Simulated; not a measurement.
The calculation used DFT PBE, scalar-relativistic, plane waves, PAW. All cells share a 420 eV cutoff and Γ-centred k meshes spaced at most about 0.3 Å⁻¹ (about 0.25 or finer for metals, 2π included). Cells run with spin keep no moment; the others have no spin polarisation.

Temperature and zero-point effects are left out.

Two forms of Be2SO3 were relaxed alike.

A. Space group P6/mmm (No. 191), hexagonal, a = 4.834 Å, c = 2.424 Å. Around Be lie 6 O at 1.85 Å; S is surrounded by 6 O at 2.42 Å and 2 S at 2.42 Å; O has 4 Be at 1.85 Å, 6 O at 2.42 Å and 2 S at 2.42 Å.

B. Space group P6/mmm (No. 191), hexagonal, a = 5.147 Å, c = 3.182 Å. Be has 3 O at 1.49 Å, 3 Be at 2.97 Å and 3 S at 2.97 Å; S has 6 O at 2.57 Å, 6 Be at 2.97 Å and 2 S at 3.18 Å (long against covalent radii, as for large ions); around O lie 2 Be at 1.49 Å, 4 O at 2.57 Å and 2 S at 2.57 Å.

**Question.** Which form is favoured at zero pressure, and by what margin per atom?

**Answer.** B is lower, by 225 meV/atom. A has space group P6/mmm (No. 191), 8.2 Å³/atom and no gap on its mesh; B has space group P6/mmm (No. 191), 12.2 Å³/atom and no gap. Counting O or S atoms around Be (for each partner element, those within 1.25 times its shortest distance or 1.15 times the sum of covalent radii, where it is the nearest in units of that sum or under 1.3), A has Be 6 and B has Be 3. Both come from invented guesses.

No dispersion correction is applied, so the spacing and binding between layers, chains or molecules are poorly described (P6/mmm at 12.2 Å³/atom), and this can change margins and order among such cells. Cells relaxed within their symmetry can be saddle points.
